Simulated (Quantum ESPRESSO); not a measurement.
The system is CuO.

```
Cu O
1.0
     2.83633    0.00000    0.00000
    -1.41816    2.45633    0.00000
     0.00000    0.00000    2.76811
Cu O
1 1
Cartesian
  0.0000 0.0000 0.0000
  1.4182 0.8188 1.3841
```

Measurements of this composition are mostly on another form, of space group No. 15.

Base run:

* Program: Quantum ESPRESSO 7.5
* Functional: LDA
* Potentials or basis: SSSP 1.3 efficiency PBE
* Cutoff: 748 eV
* Density cutoff: 5987 eV
* k mesh: 11 × 11 × 10
* Occupations: fermi-dirac, width 0.05 eV
* Spin: no spin polarisation
* Hubbard terms: Cu d U = 6 eV

Its results: band gap on the k mesh none (metal or under the smearing width); pressure -11.2 GPa.

**Question.** The run is repeated on the same cell with these changes: hubbard terms from Cu d U = 6 eV to Cu d U = 5 eV. What comes out?

**Answer.** Band gap on the k mesh none (metal or under the smearing width); pressure -12.2 GPa.

Caveats: the potentials were made for another functional, which shifts forces and pressure; an odd number of electrons without spin polarisation forces a metal; a magnetic or distorted state may lie lower; the run has no spin polarisation; U without spin polarisation on a metal has little footing.

Time and hardware: of two timed runs behind this (inputs of 2 atoms), the shorter took 62 s of wall time and the longer 63 s, on one thread of Intel Xeon Platinum 8259CL (Skylake/Cascade Lake). The hosts were shared with other jobs.
